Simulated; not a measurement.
AuCu3-type NdPb3

Level of theory: DFT, PBEsol, scalar-relativistic, collinear spin; plane waves to 420 eV with PAW datasets, 6×6×6 k-mesh, Gaussian smearing of 0.05 eV. The datasets are the program's generated set soft_2.

```yaml
crystal:
  lattice:
    - [4.84016, 0.00000, 0.00000]
    - [0.00000, 4.84016, 0.00000]
    - [0.00000, 0.00000, 4.84016]
  atoms:
    - { symbol: Nd, position: [0.00000, 0.00000, 0.00000] }
    - { symbol: Pb, position: [0.00000, 0.50000, 0.50000] }
    - { symbol: Pb, position: [0.50000, 0.50000, 0.00000] }
    - { symbol: Pb, position: [0.50000, 0.00000, 0.50000] }
```

The start was a prototype's sites filled with these elements; the Crystallography Open Database holds the compound in this structure.

Magnetic state: ferromagnetic, site spin moments Nd 3.44 μB.

The cell is relaxed to zero pressure at this level.

Path: Γ–X–M–Γ–R–X | R–M, with Γ = (0.000, 0.000, 0.000), X = (0.000, 0.500, 0.000), M = (0.500, 0.500, 0.000), R = (0.500, 0.500, 0.500) in reciprocal vectors of the calculation's cell.

Task: Is it a metal or an insulator, and if it has a gap, where are the band edges on this path?

Result: A metal: bands cross the Fermi level.

Levels between -6 and 6 eV from the Fermi level at the path's named points:
| point | spin | below E_F (eV) | above E_F (eV) |
| --- | --- | --- | --- |
| Γ | up | -2.57 -2.57 -2.57 -0.42 -0.34 -0.34 -0.07 | 0.44 0.51 0.51 1.78 1.78 1.90 1.90 1.91 2.37 2.38 2.42 2.42 4.99 4.99 4.99 |
| Γ | down | -2.48 -2.48 -2.48 | 1.26 1.26 1.31 1.93 2.15 2.15 2.23 2.23 2.35 2.35 2.37 2.56 2.72 3.40 3.40 3.41 5.09 5.09 5.09 |
| X | up | -2.39 -2.39 -1.64 -0.52 -0.42 -0.32 -0.21 -0.10 | 0.21 0.33 0.45 0.82 1.02 1.21 1.95 2.58 2.83 2.83 |
| X | down | -2.29 -2.28 -1.44 -0.16 | 0.24 0.26 0.97 1.92 2.06 2.19 2.42 2.60 2.62 2.66 2.84 3.02 3.03 3.06 |
| M | up | -4.16 -1.22 -1.22 -1.07 -0.41 -0.33 -0.23 -0.16 | 0.04 0.31 0.47 0.92 0.97 1.12 2.14 2.31 3.22 5.77 |
| M | down | -4.02 -1.06 -1.03 -1.03 | 0.29 0.53 0.56 1.96 2.08 2.14 2.51 2.59 2.60 2.77 2.79 2.80 3.71 5.77 |
| R | up | -4.58 -2.88 -2.88 -2.87 -0.22 -0.20 -0.20 -0.16 | 0.47 0.47 0.47 2.17 2.94 2.94 3.44 3.44 3.45 6.00 6.00 |
| R | down | -4.58 -2.74 -2.74 -2.74 | 1.93 1.93 1.96 2.32 2.41 2.41 2.50 2.61 3.53 3.53 3.97 3.97 3.99 6.00 6.00 |

Without a U the open 4f shell is pinned at the Fermi level, an artefact: in the real crystal it splits into occupied and empty levels away from it, and its large orbital moment is missing here. For elements this heavy, spin–orbit coupling would shift levels and gaps; it isn't included here. The run wasn't fully tested for a lower electronic state. The order of the orbitals lowers the symmetry, along an axis that is one of several equivalent ones. Site moments are of spin, integrated over atomic spheres. The run holds 0.6 f electrons more on Nd than the trivalent ion has, so it is between trivalent and divalent here. In such compounds it is trivalent as a rule, so this state is likely an artefact, and the extra f charge swells the ion. Only parallel moments were tried, so the real magnetic order may be another.

A lower state of the open shells can't be excluded, and forces and pressures are less sure for it.

Cost: the run behind this (4 atoms in its input, 3 SCF iterations) took 25 s of wall time on 4 threads (processor not recorded). The program was a development build.
